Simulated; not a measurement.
# Te2Pt: how the settings move a single-point run

How sensitive is a single-point run of Te2Pt to its settings? A reference run comes first, then five runs with altered input.

Computed with an electronic-structure code (reference: DFT, HSE06, plane waves, PAW, unless a step's input says otherwise).

## Step 1: Starting point

It takes space group P-3m1 (No. 164, trigonal). The conventional cell has a = 4.038 Å, b = 4.038 Å, c = 5.311 Å, α = 90.00°, β = 90.00°, γ = 120.00°. Pt (site symmetry -3m) has 6 Te at 2.70 Å as nearest neighbours. Around Te (site symmetry 3m) lie 3 Pt at 2.70 Å.

As a file:

```xyz
3
Lattice="4.0382 0.0000 0.0000 -2.0191 3.4972 0.0000 0.0000 0.0000 5.3110" Properties=species:S:1:pos:R:3 pbc="T T T"
Pt    0.0000    0.0000    0.0000
Te    0.0000    2.3314    1.3641
Te    2.0191    1.1657    3.9469
```

## Step 2: The reference run

Input file input.yaml:

```yaml
crystal:
  lattice:
    - [4.0381770487, 0.0, 0.0]
    - [-2.0190885243, 3.4971639092, 0.0]
    - [0.0, 0.0, 5.3109615831]
  atoms:
    - { symbol: Pt, position: [0.0, 0.0, 0.0] }
    - { symbol: Te, position: [0.3333333333, 0.6666666667, 0.2568463252] }
    - { symbol: Te, position: [0.6666666667, 0.3333333333, 0.7431536748] }
kpoints:
  mp_grid: { grid: [6, 6, 2] }
hamiltonian:
  xc: hse06
scf:
  occupations: { method: fermi_dirac, width: 0.02 }
  n_extra_bands: 4
output:
  forces: true
  stress: true
  eigenvalues: true
```

Launch:

```bash
dft run input.yaml --threads 4 --pin off --max-ram 3686MiB --backend cpu --events-out ev --progress --plain --runs-dir out
```

The log of the run (excerpt; [...] marks lines left out):

```text
Warning: output.stress: scf.convergence.dr2_threshold = 1e-7 eV (the SCF's general default) is looser than the 3e-10 eV advised for a printed stress (1e-10 eV for each atom of the cell: 3). What an SCF threshold leaves in a stress goes as its square root, and in the free energy as the [...]
Warning: output.stress: scf.exx.energy_threshold = 1e-6 eV is looser than the 3e-8 eV advised for a stress under a hybrid functional (1e-8 eV for each atom of the cell: 3). Every SCF of the exchange loop can meet its threshold on dr2 while the loop round them stops early: no threshold on [...]
Warning: RAYON_NUM_THREADS=4 ignored (pool sized by the plan → 4); use --threads N
scf.n_extra_bands = 4 over 25 filled bands (N_el = 50.0): the run solves 29 bands
[...]
Pseudopotentials: kind: paw
Pseudopotential: Pt, paw, valence charge 18, recommended cutoff 420 eV (normal), Pt.paw
Pseudopotential: Te, paw, valence charge 16, recommended cutoff 420 eV (normal), Te.paw
Functional definition: HSE06
[...]
Crystal: 3 atoms, lattice volume = 75.002 Å³
Basis set: ecut = 420 eV, 1433 PW (Γ), exchange–correlation on 54×54×72 points (8 copies of the dense FFT grid, shifted against one another)
Bands: 29, of which v1, the nominal top of the filled ones, is band 25 counted from 1 (24 counted from 0)
Symmetry: 12 space group operations
Space group: P-3m1 (ITA 164), of the structure as read, at distance tolerance 4.2e-5 Å
k-points: 14 of 72
[...]
SCF iter   1: F=—  HF=-26484.059361 eV  |F-HF|=—  |Δ(HF+E_count)|=         —  Δρ=5.47e-3  dr2=2.86e-2  ethr=1.77e-3  ⟨swp⟩=7.9  Hψ=1635  notcnv=0
[...]
Frozen-core exchange: fock
[...]
SCF 2 stopped early in 6 iterations: F = -26495.260749 eV  dr2 = 6.04e-6
[...]
hybrid outer 1: dexx = +1.905e-2 eV, tail = 1.65e-4 eV
[...]
Frozen-core exchange: fock
[...]
SCF iter   5: F=-26495.260918 eV  HF=-26495.260918 eV  |F-HF|=6.40e-10  |Δ(HF+E_count)|=   1.59e-9  Δρ=1.65e-6  dr2=1.04e-9  ethr=2.88e-11  ⟨swp⟩=4.1  Hψ=1054  notcnv=0  defer=3
[...]
hybrid outer 2: dexx = +1.392e-6 eV, tail = 3.83e-8 eV, Δε = 1.98e-3 eV (about 5.20e-5 eV left of the loop's levels), ΔF = 1.36e-4 eV/Å (tail 3.28e-4)
hybrid SCF converged: 2 outer / 11 inner (+10 warm-up), last move |dexx| = 1.39e-6 eV, tail = 3.83e-8 eV
Stability not checked: this state was not tested for a lower state beside it, because the functional holds exact exchange (a hybrid, or Hartree-Fock), whose exchange loop this test does not read (fock_operator; see scf.lower_state_search)
Free energy (F): -26495.260918 eV
Frozen-core exchange: fock
[...]
E sigma→0 (E₀):  -26495.260289 eV
Entropy (-TS):   -0.001259 eV (-0.420 meV/atom)
Fermi energy:    13.128674 eV
[...]
--- Forces (eV/Å), atoms counted from 1 ---
  atom   1  Pt     0.00000000    -0.00000000     0.00000000
  atom   2  Te     0.00000000    -0.00000000    -0.31180066
  atom   3  Te    -0.00000000     0.00000000     0.31180066
[...]
--- Stress (GPa, compression-positive) ---
       -0.339976      -0.000000       0.000000
        0.000000      -0.339976      -0.000000
        0.000000      -0.000000      -0.340269
  P = ⅓ Tr σ = -0.3401 GPa (-3.401 kbar)
--- Band table (eV; the first three rows and the last of 14) ---
[...]
```

It took 15 s on 4 threads of Arm Neoverse V2, shared host; peak memory 1.3 GiB.

## Step 3: Changed: exchange pbe, correlation pbe, coeff 0.75, omega 0.5

Edit input.yaml of step 2 so:

```diff
@@ -12,3 +12,3 @@
 hamiltonian:
-  xc: hse06
+  xc: { exchange: pbe, correlation: pbe, exx: { coeff: 0.75, omega: 0.5 } }
 scf:
```

Launch:

```bash
dft run input.yaml --threads 4 --pin off --max-ram 3686MiB --backend cpu --events-out ev --progress --plain --runs-dir out
```

The log of the run (excerpt; [...] marks lines left out):

```text
Warning: output.stress: scf.convergence.dr2_threshold = 1e-7 eV (the SCF's general default) is looser than the 3e-10 eV advised for a printed stress (1e-10 eV for each atom of the cell: 3). What an SCF threshold leaves in a stress goes as its square root, and in the free energy as the [...]
Warning: output.stress: scf.exx.energy_threshold = 1e-6 eV is looser than the 3e-8 eV advised for a stress under a hybrid functional (1e-8 eV for each atom of the cell: 3). Every SCF of the exchange loop can meet its threshold on dr2 while the loop round them stops early: no threshold on [...]
Warning: RAYON_NUM_THREADS=4 ignored (pool sized by the plan → 4); use --threads N
scf.n_extra_bands = 4 over 25 filled bands (N_el = 50.0): the run solves 29 bands
[...]
[... 3 set-up lines as earlier in the session ...]
Functional definition: unnamed
[...]
Crystal: 3 atoms, lattice volume = 75.002 Å³
Basis set: ecut = 420 eV, 1433 PW (Γ), exchange–correlation on 54×54×72 points (8 copies of the dense FFT grid, shifted against one another)
[...]
Frozen-core exchange: fock
[...]
SCF iter   2: F=-26517.375007 eV  HF=-26517.375007 eV  |F-HF|=3.93e-10  |Δ(HF+E_count)|=  1.27e-10  Δρ=1.61e-6  dr2=5.01e-10  ethr=2.70e-12  ⟨swp⟩=3.8  Hψ=992  notcnv=0  defer=1
[...]
hybrid outer 4: dexx = +2.015e-9 eV, tail = 1.40e-9 eV, Δε = 1.46e-4 eV (about 3.24e-5 eV left of the loop's levels), ΔF = 1.62e-5 eV/Å (tail 1.53e-4)
hybrid SCF converged: 4 outer / 26 inner (+9 warm-up), last move |dexx| = 2.02e-9 eV, tail = 1.40e-9 eV
Stability not checked: this state was not tested for a lower state beside it, because the functional holds exact exchange (a hybrid, or Hartree-Fock), whose exchange loop this test does not read (fock_operator; see scf.lower_state_search)
Free energy (F): -26517.375007 eV
Frozen-core exchange: fock
[...]
E sigma→0 (E₀):  -26517.374381 eV
Entropy (-TS):   -0.001251 eV (-0.417 meV/atom)
Fermi energy:    12.992861 eV
[...]
--- Forces (eV/Å), atoms counted from 1 ---
  atom   1  Pt    -0.00000000     0.00000000     0.00000000
  atom   2  Te     0.00000000    -0.00000000    -0.64558097
  atom   3  Te    -0.00000000     0.00000000     0.64558097
[...]
--- Stress (GPa, compression-positive) ---
       -3.911642       0.000000       0.000000
       -0.000000      -3.911642      -0.000000
        0.000000      -0.000000      -2.818166
  P = ⅓ Tr σ = -3.5472 GPa (-35.472 kbar)
--- Band table (eV; the first three rows and the last of 14) ---
[...]
```

It took 21 s on 4 threads of Arm Neoverse V2, shared host; peak memory 1.4 GiB.

After a change of functional the difference of the totals has no physical meaning; the pressure goes from -0.3 to -3.5 GPa and the largest force goes from 0.31 to 0.65 eV/Å. At this fixed cell a lower pressure means that this functional prefers a smaller volume than the reference. Cost: 35 SCF cycles against 21, 21 s against 15 s.

## Step 4: Changing settings: exchange pbe, correlation pbe, coeff 1.0, omega 0.2078

Edit input.yaml of step 2 so:

```diff
@@ -12,3 +12,6 @@
 hamiltonian:
-  xc: hse06
+  xc:
+    exchange: pbe
+    correlation: pbe
+    exx: { coeff: 1.0, omega: 0.2078 }
 scf:
```

Launch:

```bash
dft run input.yaml --threads 4 --pin off --max-ram 3686MiB --backend cpu --events-out ev --progress --plain --runs-dir out
```

The log of the run (excerpt; [...] marks lines left out):

```text
Warning: output.stress: scf.convergence.dr2_threshold = 1e-7 eV (the SCF's general default) is looser than the 3e-10 eV advised for a printed stress (1e-10 eV for each atom of the cell: 3). What an SCF threshold leaves in a stress goes as its square root, and in the free energy as the [...]
Warning: output.stress: scf.exx.energy_threshold = 1e-6 eV is looser than the 3e-8 eV advised for a stress under a hybrid functional (1e-8 eV for each atom of the cell: 3). Every SCF of the exchange loop can meet its threshold on dr2 while the loop round them stops early: no threshold on [...]
Warning: RAYON_NUM_THREADS=4 ignored (pool sized by the plan → 4); use --threads N
scf.n_extra_bands = 4 over 25 filled bands (N_el = 50.0): the run solves 29 bands
[...]
[... 4 set-up lines as earlier in the session ...]
[...]
Crystal: 3 atoms, lattice volume = 75.002 Å³
Basis set: ecut = 420 eV, 1433 PW (Γ), exchange–correlation on 54×54×72 points (8 copies of the dense FFT grid, shifted against one another)
[...]
Frozen-core exchange: fock
[...]
SCF iter   6: F=-26529.999027 eV  HF=-26529.999027 eV  |F-HF|=2.33e-10  |Δ(HF+E_count)|=   1.80e-9  Δρ=4.25e-7  dr2=2.79e-10  ethr=6.07e-12  ⟨swp⟩=3.4  Hψ=882  notcnv=0  defer=1
[...]
hybrid outer 7: dexx = +1.409e-7 eV, tail = 5.97e-9 eV, Δε = 1.06e-3 eV (about 1.81e-4 eV left of the loop's levels), ΔF = 1.40e-3 eV/Å (tail 5.64e-4)
hybrid SCF converged: 7 outer / 48 inner (+10 warm-up), last move |dexx| = 1.41e-7 eV, tail = 5.97e-9 eV
Stability not checked: this state was not tested for a lower state beside it, because the functional holds exact exchange (a hybrid, or Hartree-Fock), whose exchange loop this test does not read (fock_operator; see scf.lower_state_search)
Free energy (F): -26529.999027 eV
Frozen-core exchange: fock
[...]
E sigma→0 (E₀):  -26529.998402 eV
Entropy (-TS):   -0.001250 eV (-0.417 meV/atom)
Fermi energy:    13.488194 eV
[...]
--- Forces (eV/Å), atoms counted from 1 ---
  atom   1  Pt     0.00000000     0.00000000     0.00000000
  atom   2  Te     0.00000000     0.00000000    -1.44237289
  atom   3  Te    -0.00000000    -0.00000000     1.44237289
[...]
--- Stress (GPa, compression-positive) ---
      -11.876287       0.000000       0.000000
       -0.000000     -11.876287      -0.000000
        0.000000      -0.000000      -7.530488
  P = ⅓ Tr σ = -10.4277 GPa (-104.277 kbar)
--- Band table (eV; the first three rows and the last of 14) ---
[...]
```

Wall time 27 s (4 threads of Arm Neoverse V2, shared host); peak memory 1.4 GiB.

A change of functional puts the total energy on another scale; the pressure goes from -0.3 to -10.4 GPa and the largest force goes from 0.31 to 1.44 eV/Å. At this fixed cell a lower pressure means that this functional prefers a smaller volume than the reference. Cost: 58 SCF cycles against 21, 27 s against 15 s.

## Step 5: Variant: exchange pbe, correlation pbe, coeff 0.5, omega 0.3

Edit input.yaml of step 2 so:

```diff
@@ -12,3 +12,3 @@
 hamiltonian:
-  xc: hse06
+  xc: { exchange: pbe, correlation: pbe, exx: { coeff: 0.5, omega: 0.3 } }
 scf:
```

Launch:

```bash
dft run input.yaml --threads 4 --pin off --max-ram 3686MiB --backend cpu --events-out ev --progress --plain --runs-dir out
```

The log of the run (excerpt; [...] marks lines left out):

```text
Warning: output.stress: scf.convergence.dr2_threshold = 1e-7 eV (the SCF's general default) is looser than the 3e-10 eV advised for a printed stress (1e-10 eV for each atom of the cell: 3). What an SCF threshold leaves in a stress goes as its square root, and in the free energy as the [...]
Warning: output.stress: scf.exx.energy_threshold = 1e-6 eV is looser than the 3e-8 eV advised for a stress under a hybrid functional (1e-8 eV for each atom of the cell: 3). Every SCF of the exchange loop can meet its threshold on dr2 while the loop round them stops early: no threshold on [...]
Warning: RAYON_NUM_THREADS=4 ignored (pool sized by the plan → 4); use --threads N
scf.n_extra_bands = 4 over 25 filled bands (N_el = 50.0): the run solves 29 bands
[...]
[... 4 set-up lines as earlier in the session ...]
[...]
Crystal: 3 atoms, lattice volume = 75.002 Å³
Basis set: ecut = 420 eV, 1433 PW (Γ), exchange–correlation on 54×54×72 points (8 copies of the dense FFT grid, shifted against one another)
[...]
Frozen-core exchange: fock
[...]
SCF iter   5: F=-26506.564588 eV  HF=-26506.564588 eV  |F-HF|=1.64e-10  |Δ(HF+E_count)|=  3.20e-10  Δρ=3.36e-7  dr2=2.09e-10  ethr=3.44e-12  ⟨swp⟩=3.6  Hψ=956  notcnv=0  defer=2
[...]
hybrid outer 3: dexx = +1.964e-7 eV, tail = 8.61e-9 eV, Δε = 1.01e-3 eV (about 7.10e-5 eV left of the loop's levels), ΔF = 2.59e-5 eV/Å (tail 3.87e-4)
hybrid SCF converged: 3 outer / 19 inner (+8 warm-up), last move |dexx| = 1.96e-7 eV, tail = 8.61e-9 eV
Stability not checked: this state was not tested for a lower state beside it, because the functional holds exact exchange (a hybrid, or Hartree-Fock), whose exchange loop this test does not read (fock_operator; see scf.lower_state_search)
Free energy (F): -26506.564588 eV
Frozen-core exchange: fock
[...]
E sigma→0 (E₀):  -26506.563963 eV
Entropy (-TS):   -0.001250 eV (-0.417 meV/atom)
Fermi energy:    13.090334 eV
[...]
--- Forces (eV/Å), atoms counted from 1 ---
  atom   1  Pt     0.00000000    -0.00000000     0.00000000
  atom   2  Te     0.00000000    -0.00000000    -0.60551525
  atom   3  Te    -0.00000000     0.00000000     0.60551525
[...]
--- Stress (GPa, compression-positive) ---
       -3.419854      -0.000000       0.000000
       -0.000000      -3.419854      -0.000000
        0.000000      -0.000000      -2.403297
  P = ⅓ Tr σ = -3.0810 GPa (-30.810 kbar)
--- Band table (eV; the first three rows and the last of 14) ---
[...]
```

Wall time 18 s (4 threads of Arm Neoverse V2, shared host); peak memory 1.3 GiB.

After a change of functional the difference of the totals has no physical meaning; the pressure goes from -0.3 to -3.1 GPa and the largest force goes from 0.31 to 0.61 eV/Å. At this fixed cell a lower pressure means that this functional prefers a smaller volume than the reference.

## Step 6: Changing settings: exchange pbe, correlation pbe, coeff 1.0, omega 0.3

Edit input.yaml of step 2 so:

```diff
@@ -12,3 +12,3 @@
 hamiltonian:
-  xc: hse06
+  xc: { exchange: pbe, correlation: pbe, exx: { coeff: 1.0, omega: 0.3 } }
 scf:
```

Launch:

```bash
dft run input.yaml --threads 4 --pin off --max-ram 3686MiB --backend cpu --events-out ev --progress --plain --runs-dir out
```

The log of the run (excerpt; [...] marks lines left out):

```text
Warning: output.stress: scf.convergence.dr2_threshold = 1e-7 eV (the SCF's general default) is looser than the 3e-10 eV advised for a printed stress (1e-10 eV for each atom of the cell: 3). What an SCF threshold leaves in a stress goes as its square root, and in the free energy as the [...]
Warning: output.stress: scf.exx.energy_threshold = 1e-6 eV is looser than the 3e-8 eV advised for a stress under a hybrid functional (1e-8 eV for each atom of the cell: 3). Every SCF of the exchange loop can meet its threshold on dr2 while the loop round them stops early: no threshold on [...]
Warning: RAYON_NUM_THREADS=4 ignored (pool sized by the plan → 4); use --threads N
scf.n_extra_bands = 4 over 25 filled bands (N_el = 50.0): the run solves 29 bands
[...]
[... 4 set-up lines as earlier in the session ...]
[...]
Crystal: 3 atoms, lattice volume = 75.002 Å³
Basis set: ecut = 420 eV, 1433 PW (Γ), exchange–correlation on 54×54×72 points (8 copies of the dense FFT grid, shifted against one another)
[...]
Frozen-core exchange: fock
[...]
SCF iter   3: F=-26529.699139 eV  HF=-26529.699139 eV  |F-HF|=1.02e-10  |Δ(HF+E_count)|=  7.28e-12  Δρ=5.50e-7  dr2=1.05e-10  ethr=1.39e-12 (applied; sched 1.00e-12)  ⟨swp⟩=3.1  Hψ=794  notcnv=0
[...]
hybrid outer 8: dexx = +2.050e-9 eV, tail = 3.97e-10 eV, Δε = 1.15e-4 eV (about 3.24e-5 eV left of the loop's levels), ΔF = 2.62e-4 eV/Å (tail 1.19e-4)
hybrid SCF converged: 8 outer / 50 inner (+10 warm-up), last move |dexx| = 2.05e-9 eV, tail = 3.97e-10 eV
Stability not checked: this state was not tested for a lower state beside it, because the functional holds exact exchange (a hybrid, or Hartree-Fock), whose exchange loop this test does not read (fock_operator; see scf.lower_state_search)
Free energy (F): -26529.699139 eV
Frozen-core exchange: fock
[...]
E sigma→0 (E₀):  -26529.698514 eV
Entropy (-TS):   -0.001250 eV (-0.417 meV/atom)
Fermi energy:    13.223033 eV
[...]
--- Forces (eV/Å), atoms counted from 1 ---
  atom   1  Pt    -0.00000000     0.00000000     0.00000000
  atom   2  Te     0.00000000    -0.00000000    -1.26471855
  atom   3  Te    -0.00000000     0.00000000     1.26471855
[...]
--- Stress (GPa, compression-positive) ---
      -10.203013       0.000000       0.000000
        0.000000     -10.203013      -0.000000
        0.000000      -0.000000      -6.663080
  P = ⅓ Tr σ = -9.0230 GPa (-90.230 kbar)
--- Band table (eV; the first three rows and the last of 14) ---
[...]
```

Run time: 28 s. Hardware: 4 threads of Arm Neoverse V2, shared host; peak memory 1.4 GiB.

After a change of functional the difference of the totals has no physical meaning; the pressure goes from -0.3 to -9.0 GPa and the largest force goes from 0.31 to 1.26 eV/Å. At this fixed cell a lower pressure means that this functional prefers a smaller volume than the reference. Cost: 60 SCF cycles against 21, 28 s against 15 s.

## Step 7: Changing settings: preconditioner resta

Edit input.yaml of step 2 so:

```diff
@@ -16,2 +16,3 @@
   n_extra_bands: 4
+  mixing: { preconditioner: resta }
 output:
```

Launch:

```bash
dft run input.yaml --threads 4 --pin off --max-ram 3686MiB --backend cpu --events-out ev --progress --plain --runs-dir out
```

The log of the run (excerpt; [...] marks lines left out):

```text
Warning: output.stress: scf.convergence.dr2_threshold = 1e-7 eV (the SCF's general default) is looser than the 3e-10 eV advised for a printed stress (1e-10 eV for each atom of the cell: 3). What an SCF threshold leaves in a stress goes as its square root, and in the free energy as the [...]
Warning: output.stress: scf.exx.energy_threshold = 1e-6 eV is looser than the 3e-8 eV advised for a stress under a hybrid functional (1e-8 eV for each atom of the cell: 3). Every SCF of the exchange loop can meet its threshold on dr2 while the loop round them stops early: no threshold on [...]
Warning: RAYON_NUM_THREADS=4 ignored (pool sized by the plan → 4); use --threads N
scf.n_extra_bands = 4 over 25 filled bands (N_el = 50.0): the run solves 29 bands
[...]
[... 4 set-up lines as earlier in the session ...]
[...]
Crystal: 3 atoms, lattice volume = 75.002 Å³
Basis set: ecut = 420 eV, 1433 PW (Γ), exchange–correlation on 54×54×72 points (8 copies of the dense FFT grid, shifted against one another)
[...]
Frozen-core exchange: fock
[...]
SCF iter   5: F=-26495.260918 eV  HF=-26495.260918 eV  |F-HF|=1.82e-9  |Δ(HF+E_count)|=   8.31e-9  Δρ=2.29e-6  dr2=4.35e-9  ethr=8.94e-11  ⟨swp⟩=2.3  Hψ=782  notcnv=0  defer=2
[...]
hybrid outer 2: dexx = +7.709e-7 eV, tail = 4.19e-8 eV, Δε = 1.06e-3 eV (about 3.21e-5 eV left of the loop's levels), ΔF = 3.59e-3 eV/Å (tail 8.58e-4)
hybrid SCF converged: 2 outer / 11 inner (+9 warm-up), last move |dexx| = 7.71e-7 eV, tail = 4.19e-8 eV
Stability not checked: this state was not tested for a lower state beside it, because the functional holds exact exchange (a hybrid, or Hartree-Fock), whose exchange loop this test does not read (fock_operator; see scf.lower_state_search)
Free energy (F): -26495.260918 eV
Frozen-core exchange: fock
[...]
E sigma→0 (E₀):  -26495.260289 eV
Entropy (-TS):   -0.001259 eV (-0.420 meV/atom)
Fermi energy:    13.128661 eV
[...]
--- Forces (eV/Å), atoms counted from 1 ---
  atom   1  Pt    -0.00000000     0.00000000     0.00000000
  atom   2  Te     0.00000000    -0.00000000    -0.31179987
  atom   3  Te    -0.00000000     0.00000000     0.31179987
[...]
--- Stress (GPa, compression-positive) ---
       -0.339988       0.000000       0.000000
       -0.000000      -0.339988      -0.000000
        0.000000      -0.000000      -0.340199
  P = ⅓ Tr σ = -0.3401 GPa (-3.401 kbar)
--- Band table (eV; the first three rows and the last of 14) ---
[...]
```

Run time: 14 s. Hardware: 4 threads of Arm Neoverse V2, shared host; peak memory 1.3 GiB.

Same state: the changed mixing leaves the energy within 0.5 meV/atom. Cost: 20 SCF cycles against 21.

## Step 8: Side by side

| run | ending | energy change | pressure (GPa) | gap (eV) | force (eV/Å) | cycles | time |
| --- | --- | --- | --- | --- | --- | --- | --- |
| reference | converged | 0 | -0.3 | 0.00 | 0.31 | 21 | 15 s |
| 1: exchange pbe, correlation pbe, coeff 0.75, omega 0.5 | converged | not comparable | -3.5 | 0.00 | 0.65 | 35 | 21 s |
| 2: exchange pbe, correlation pbe, coeff 1.0, omega 0.2078 | converged | not comparable | -10.4 | 0.00 | 1.44 | 58 | 27 s |
| 3: exchange pbe, correlation pbe, coeff 0.5, omega 0.3 | converged | not comparable | -3.1 | 0.00 | 0.61 | 27 | 18 s |
| 4: exchange pbe, correlation pbe, coeff 1.0, omega 0.3 | converged | not comparable | -9.0 | 0.00 | 1.26 | 60 | 28 s |
| 5: preconditioner resta | converged | 0.0 meV/atom | -0.3 | 0.00 | 0.31 | 20 | 14 s |

Residual by cycle in the longest SCF loop of each run; runs are numbered as in the table. The quantity is the density residual dr2, in eV.

| cycle | reference | run 1 | run 2 | run 3 | run 4 | run 5 |
| --- | --- | --- | --- | --- | --- | --- |
| 1 | 0.0286 | 0.346 | 0.245 | 0.0742 | 0.246 | 0.0286 |
| 2 | 0.0616 | 0.47 | 0.595 | 0.17 | 0.597 | 0.00219 |
| 3 | 0.00106 | 0.0252 | 0.00239 | 0.00105 | 0.00238 | 4.2e-4 |
| 4 | 5.3e-5 | 0.00468 | 2.3e-4 | 4.3e-5 | 2.2e-4 | 3.9e-5 |
| 5 | 1.2e-5 | 0.00136 | 7.7e-6 | 2.7e-6 | 7.7e-6 | 1.2e-6 |
| 6 | 1.4e-6 | 5.1e-4 | 6.1e-7 | 2.2e-7 | 6.1e-7 | 6.7e-7 |
| 7 | 2.0e-7 | 2.7e-4 | 1.5e-7 | 7.5e-9 | 1.5e-7 | 1.0e-8 |
| 8 | 4.6e-8 | 2.0e-4 | 4.6e-9 | 3.3e-10 | 4.4e-9 | 2.9e-9 |
| 9 | 7.1e-9 | 5.5e-5 | 1.4e-9 | - | 1.3e-9 | 3.1e-10 |
| 10 | 6.7e-10 | 4.6e-6 | 1.8e-11 | - | 1.7e-11 | - |

**Reading.** «preconditioner resta» leaves the energy as it was.
